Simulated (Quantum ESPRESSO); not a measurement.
# 2H-WSe2, 2 layers, AA' stacking: a series in the field along the normal, part 2 of 4

What law, if any, do the results for 2H-WSe2, 2 layers, AA' stacking follow against the field along the normal?

Quantum ESPRESSO 7.5; plane-wave DFT, PBE, PseudoDojo fully relativistic norm-conserving pseudopotentials.

So far. Step 2 (Variable-cell relaxation of the reference):  The last row is no step: it is a fresh SCF in the final cell with a new plane-wave basis, +2 meV from the row before.

### 3. SCF with pw.x, 0 V/Å

The self-consistent run of this member.

Level of this step: plane-wave DFT, PBE, PseudoDojo fully relativistic norm-conserving pseudopotentials (Quantum ESPRESSO 7.5).

m0.scf.in

```
&control
  prefix = 'm0.scf'
  outdir = './out'
  pseudo_dir = './pseudo'
  calculation = 'scf'
  tprnfor = .true.
  tefield = .true.
  dipfield = .true.
/
&system
  ibrav = 0
  nat = 6
  ntyp = 2
  ecutwfc = 78
  ecutrho = 312
  occupations = 'smearing'
  smearing = 'fd'
  degauss = 0.002
  edir = 3
  emaxpos = 0.97
  eopreg = 0.04
  eamp = 0.0
  noncolin = .true.
  lspinorb = .true.
  nbnd = 98
/
&electrons
  conv_thr = 1e-09
  mixing_beta = 0.4
  electron_maxstep = 120
  mixing_mode = 'plain'
/
ATOMIC_SPECIES
  Se  78.9710  Se.dojo-fr-pbe-0.4-standard.upf
  W   183.8400  W.dojo-fr-pbe-0.4-standard.upf
CELL_PARAMETERS angstrom
  3.28475748600000 0.00000000000000 0.00000000000000
  -1.64237874300000 2.84468342800000 0.00000000000000
  0.00000000000000 0.00000000000000 27.68069586800000
ATOMIC_POSITIONS crystal
  Se  0.333333333300 0.666666666700 0.322522690500
  W   0.000000000000 0.000000000000 0.383423378800
  Se  0.333333333300 0.666666666700 0.444312815300
  Se  0.000000000000 0.000000000000 0.555687184700
  W   0.333333333300 0.666666666700 0.616576621200
  Se  0.000000000000 0.000000000000 0.677477309500
K_POINTS automatic
  6 6 1 0 0 0
```

Command:

```bash
> OMP_NUM_THREADS=1 mpirun -n 16 pw.x -nk 2 -in m0.scf.in > m0.scf.out
```

What it wrote:

```text
[banner, memory and clock lines left out]
Program PWSCF v.7.5 starts
[citation notice left out]

[...]
bravais-lattice index     =            0
     lattice parameter (alat)  =       6.2073  a.u.
     unit-cell volume          =    1745.4638 (a.u.)^3
     number of atoms/cell      =            6
     number of atomic types    =            2
     number of electrons       =        92.00
     number of Kohn-Sham states=           98
     kinetic-energy cutoff     =      78.0000  Ry
     charge density cutoff     =     312.0000  Ry
     scf convergence threshold =      1.0E-09
     mixing beta               =       0.4000
     number of iterations used =            8  plain     mixing
     Exchange-correlation= PBE
                           (   1   4   3   4   0   0   0)
     Non magnetic calculation with spin-orbit

[...]
PseudoPot. # 1 for Se read from file:
     ./pseudo/Se.dojo-fr-pbe-0.4-standard.upf
     Pseudo is Norm-conserving + core correction, Zval = 16.0
     Generated using ONCVPSP code by D. R. Hamann
     Using radial grid of 1214 points, 10 beta functions with:
                l(1) =   0
                l(2) =   0
                l(3) =   1
                l(4) =   1
                l(5) =   1
                l(6) =   1
                l(7) =   2
                l(8) =   2
                l(9) =   2
               l(10) =   2

     PseudoPot. # 2 for W  read from file:
     ./pseudo/W.dojo-fr-pbe-0.4-standard.upf
     Pseudo is Norm-conserving + core correction, Zval = 14.0
     Generated using ONCVPSP code by D. R. Hamann
     Using radial grid of 1396 points, 14 beta functions with:
                l(1) =   0
                l(2) =   0
                l(3) =   1
                l(4) =   1
                l(5) =   1
                l(6) =   1
                l(7) =   2
                l(8) =   2
                l(9) =   2
               l(10) =   2
               l(11) =   3
               l(12) =   3
               l(13) =   3
               l(14) =   3

     atomic species   valence    mass     pseudopotential
     Se               16.00    78.97100     Se( 1.00)
     W                14.00   183.84000     W ( 1.00)

     No symmetry found

[...]
number of k points=    20  Fermi-Dirac smearing, width (Ry)=  0.0020
[...]
Dense  grid:   162445 G-vectors     FFT dimensions: (  36,  36, 300)

     Initial potential from superposition of free atoms

     starting charge      91.9987, renormalised to      92.0000

     negative rho (up, down):  3.821E-05 0.000E+00

     Adding external electric field

     Computed dipole along edir(3) :
        Dipole               -0.0000 Ry au,         -0.0000 Debye
        Dipole field         -0.0000 Ry au,

        Potential amp.        0.0000 Ry
        Total length         50.2166 bohr

     Starting wfcs are  112 randomized atomic wfcs

     per-process dynamical memory:   124.2 Mb

     Self-consistent Calculation

     iteration #  1     ecut=    78.00 Ry     beta= 0.40
     Davidson diagonalization with overlap
     ethr =  1.00E-02,  avg # of iterations =  2.0

     Threshold (ethr) on eigenvalues was too large:
     Diagonalizing with lowered threshold

     Davidson diagonalization with overlap
     ethr =  8.70E-05,  avg # of iterations =  4.5

     negative rho (up, down):  2.120E-05 0.000E+00

     Adding external electric field

     Computed dipole along edir(3) :
        Dipole                0.0004 Ry au,          0.0009 Debye
        Dipole field          0.0000 Ry au,

        Potential amp.       -0.0003 Ry
        Total length         50.2166 bohr

     total energy              =   -1273.92530801 Ry
     estimated scf accuracy    <       0.14293595 Ry

     iteration #  2     ecut=    78.00 Ry     beta= 0.40
[...]
negative rho (up, down):  1.350E-05 0.000E+00

[...]
Dipole               -0.0006 Ry au,         -0.0015 Debye
[...]
total energy              =   -1273.93530601 Ry
     estimated scf accuracy    <       0.04691763 Ry

     iteration #  3     ecut=    78.00 Ry     beta= 0.40
[...]
negative rho (up, down):  5.622E-06 0.000E+00

[...]
Dipole                0.0015 Ry au,          0.0039 Debye
[...]
total energy              =   -1273.94157089 Ry
     estimated scf accuracy    <       0.01490764 Ry

     iteration #  4     ecut=    78.00 Ry     beta= 0.40
[...]
negative rho (up, down):  4.018E-06 0.000E+00

[...]
Dipole               -0.0012 Ry au,         -0.0031 Debye
[...]
total energy              =   -1273.94189303 Ry
     estimated scf accuracy    <       0.01636489 Ry

     iteration #  5     ecut=    78.00 Ry     beta= 0.40
[...]
negative rho (up, down):  5.341E-07 0.000E+00

[...]
Dipole                0.0046 Ry au,          0.0117 Debye
[...]
total energy              =   -1273.94388872 Ry
     estimated scf accuracy    <       0.00079899 Ry

     iteration #  6     ecut=    78.00 Ry     beta= 0.40
[...]
c_bands:  1 eigenvalues not converged
[...]
negative rho (up, down):  2.917E-07 0.000E+00

[...]
Dipole               -0.0100 Ry au,         -0.0255 Debye
[...]
total energy              =   -1273.94391539 Ry
     estimated scf accuracy    <       0.00135168 Ry

[...]
iteration # 14     ecut=    78.00 Ry     beta= 0.40
[...]
Dipole               -0.0000 Ry au,         -0.0000 Debye
[...]
total energy              =   -1273.94400185 Ry
     estimated scf accuracy    <       0.00000008 Ry

     iteration # 15     ecut=    78.00 Ry     beta= 0.40
[...]
Dipole               -0.0000 Ry au,         -0.0000 Debye
[...]
total energy              =   -1273.94400187 Ry
     estimated scf accuracy    <          9.8E-09 Ry

     iteration # 16     ecut=    78.00 Ry     beta= 0.40
[...]
Dipole               -0.0000 Ry au,         -0.0000 Debye
[...]
total energy              =   -1273.94400187 Ry
     estimated scf accuracy    <          5.6E-09 Ry

     iteration # 17     ecut=    78.00 Ry     beta= 0.40
[...]
Dipole                0.0000 Ry au,          0.0000 Debye
[...]
End of self-consistent calculation

          k = 0.0000 0.0000 0.0000 ( 20265 PWs)   bands (ev):

   -70.3587 -70.3587 -70.3587 -70.3587 -44.6782 -44.6782 -44.6781 -44.6781
   -44.6594 -44.6594 -44.6593 -44.6593 -44.6480 -44.6480 -44.6477 -44.6477
   -44.6236 -44.6236 -44.6236 -44.6236 -43.7915 -43.7915 -43.7915 -43.7915
   -43.7737 -43.7737 -43.7737 -43.7737 -43.7654 -43.7654 -43.7651 -43.7651
   -43.7515 -43.7515 -43.7511 -43.7511 -43.7429 -43.7429 -43.7429 -43.7429
   -43.7267 -43.7267 -43.7267 -43.7267 -41.7484 -41.7484 -41.7484 -41.7484
   -32.0263 -32.0263 -32.0262 -32.0262 -31.8953 -31.8953 -31.8953 -31.8953
   -11.4486 -11.4486 -11.3022 -11.3022 -10.2386 -10.2386 -10.0130 -10.0130
    -3.1201  -3.1201  -2.5184  -2.5184   0.5563   0.5563   1.0331   1.0331
     1.0412   1.0412   1.2326   1.2326   1.2932   1.2932   1.8096   1.8096
     2.0403   2.0403   2.1278   2.1278   2.4620   2.4620   2.4941   2.4941
     2.9679   2.9679   3.6364   3.6364   6.2497   6.2497   6.2877   6.2877
     6.4694   6.4696

          k = 0.0000 0.1925 0.0000 ( 20329 PWs)   bands (ev):

   -70.3561 -70.3561 -70.3561 -70.3561 -44.6778 -44.6778 -44.6778 -44.6778
   -44.6591 -44.6591 -44.6590 -44.6590 -44.6479 -44.6479 -44.6476 -44.6476
   -44.6236 -44.6236 -44.6235 -44.6235 -43.7913 -43.7913 -43.7905 -43.7905
   -43.7735 -43.7735 -43.7728 -43.7728 -43.7658 -43.7658 -43.7656 -43.7656
   -43.7517 -43.7517 -43.7507 -43.7507 -43.7433 -43.7433 -43.7433 -43.7433
   -43.7270 -43.7270 -43.7261 -43.7261 -41.7584 -41.7584 -41.7584 -41.7584
   -32.0347 -32.0347 -32.0346 -32.0346 -31.9405 -31.9405 -31.9404 -31.9404
   -11.0418 -11.0418 -10.8978 -10.8978 -10.0175 -10.0175  -9.8158  -9.8158
    -2.6141  -2.6141  -2.0179  -2.0179   0.0157   0.0157   0.0650   0.0650
     0.1567   0.1567   0.7538   0.7538   1.4844   1.4844   1.5115   1.5115
     1.6671   1.6671   1.7007   1.7007   2.0306   2.0306   2.3179   2.3179
     2.8344   2.8344   3.0853   3.0853   5.4613   5.4613   5.7245   5.7245
     6.0102   6.0103

[...]
the Fermi energy is     4.2672 ev

!    total energy              =   -1273.94400187 Ry
     estimated scf accuracy    <          3.1E-10 Ry
     smearing contrib. (-TS)   =      -0.00000000 Ry
     internal energy E=F+TS    =   -1273.94400187 Ry

     The total energy is F=E-TS. E is the sum of the following terms:
     one-electron contribution =   -9199.02325693 Ry
     hartree contribution      =    4597.26991617 Ry
     xc contribution           =    -260.29074490 Ry
     ewald contribution        =    3588.10008379 Ry
     electric field correction =       0.00000000 Ry

     convergence has been achieved in  17 iterations

     Forces acting on atoms (cartesian axes, Ry/au):

     atom    1 type  1   force =     0.00000005   -0.00000001   -0.00583678
     atom    2 type  2   force =    -0.00000001   -0.00000003   -0.00256294
     atom    3 type  1   force =     0.00000000    0.00000007    0.00100435
     atom    4 type  1   force =    -0.00000006   -0.00000005   -0.00100052
     atom    5 type  2   force =     0.00000007   -0.00000004    0.00256478
     atom    6 type  1   force =    -0.00000006    0.00000006    0.00583110

     Total force =     0.009123     Total SCF correction =     0.000157

[...]
```

Run time: 4.9 min. Hardware: 16 MPI ranks of Arm Neoverse V1, shared host; peak memory 3.2 GiB; 79 min of CPU time.

Read from the output:

```
free energy                          : -17332.8911 eV
Fermi energy                         : 4.267 eV
dipole along the normal              : 0 e·Å
valence top, on the run's zero       : 3.701 eV
conduction bottom, on the run's zero : 4.871 eV
gap by band count                    : 1.170 eV
```

### 4. Electrostatic potential, 0 V/Å

plot_num = 11 writes the bare and Hartree potential, from which vacuum levels or, in a crystal, the mean potential are read.

m0.pot.in

```
&inputpp
  prefix = 'm0.scf'
  outdir = './out'
  filplot = 'm0.pot.dat'
  plot_num = 11
/
```

Command:

```bash
> OMP_NUM_THREADS=1 mpirun -n 16 pp.x -in m0.pot.in > m0.pot.out
```

What it wrote:

```text
[banner, memory and clock lines left out]
Program POST-PROC v.7.5 starts

          URL

     ./out/m0.scf.save/

     IMPORTANT: XC functional enforced from input :
     Exchange-correlation= PBE
                           (   1   4   3   4   0   0   0)
     Any further DFT definition will be discarded
     Please, verify this is what you really want

     Adding external electric field

     Computed dipole along edir(3) :
        Dipole                0.0000 Ry au,          0.0000 Debye
        Dipole field          0.0000 Ry au,

        Potential amp.       -0.0000 Ry
        Total length         50.2166 bohr

     Calling punch_plot, plot_num =  11

     Adding external electric field

     Computed dipole along edir(3) :
        Dipole                0.0000 Ry au,          0.0000 Debye
        Dipole field          0.0000 Ry au,

        Potential amp.       -0.0000 Ry
        Total length         50.2166 bohr

     Writing data to file  m0.pot.dat
     Message from routine chdens:
     namelist plot not found or invalid, exiting
```

The job ended after 0.96 s (16 MPI ranks; peak memory 0.09 GiB; 14 s of CPU time).

Read from the output:

- slope of the potential above: 2.85e-5 eV/Å
- upper vacuum line continued to the top atoms, over the valence top: 4.841 eV
- slope of the potential below: -2.24e-5 eV/Å
- lower vacuum line continued to the bottom atoms, over the valence top: 4.841 eV
- vacuum level at the upper face over the valence top of the mesh: 4.841 eV
- vacuum level at the lower face over the valence top of the mesh: 4.841 eV

The potential energy, planar mean oscillates, so the rows of the table below give means over windows of 1 Å about each position, cut where the curve ends. Its maxima inside the range that stand out by 2 % of the span (Å: eV): 9.7: -5.74, 11.5: -5.76, 13.8: 3.80, 16.1: -5.76, 18.0: -5.74. Its minima: 9.0: -13.6, 10.6: -34.3, 12.3: -13.7, 15.4: -13.7, 17.1: -34.3, 18.7: -13.6.

Electrostatic potential energy of an electron, with the sawtooth; zero at the highest filled level of the SCF mesh. Table of potential energy, planar mean by z; means over each step:

z (Å), potential energy, planar mean (eV) and a bar from the least value:
```
        0        4.8 ##############################
        1        4.8 ##############################
        2        4.8 ##############################
        3        4.8 ##############################
        4        4.8 ##############################
        5        4.8 ##############################
        6        4.8 ##############################
        7        4.6 ##############################
        8        0.3 ##########################
        9      -11.1 ##############
       10      -13.9 ############
       11      -20.1 ######
       12      -10.3 ###############
       13       -2.9 ######################
       14        3.1 ############################
       15       -7.7 ##################
       16       -8.6 #################
       17      -25.7 
       18       -8.8 #################
       19       -9.4 ################
       20        3.0 ############################
       21        4.7 ##############################
       22        4.8 ##############################
       23        4.8 ##############################
       24        4.8 ##############################
       25        4.8 ##############################
       26        4.8 ##############################
       27        4.8 ##############################
```

(Continued in part 3 of 4.)

[Logs are printed without paths, hosts, clocks, repeated set-up lines and the standing remarks that a program may print on its own settings, such as how far it seeks lower states.]

[Hosts, paths, dates, database ids (printed as entryN), source tags and the programs' standing remarks are cut or masked in the printed files.]

[Maps of the electrostatic potential energy from the unnamed code leave out the sawtooth potential of an applied field or a dipole correction, so their vacuum need not be flat; planar profiles and work functions include it.]
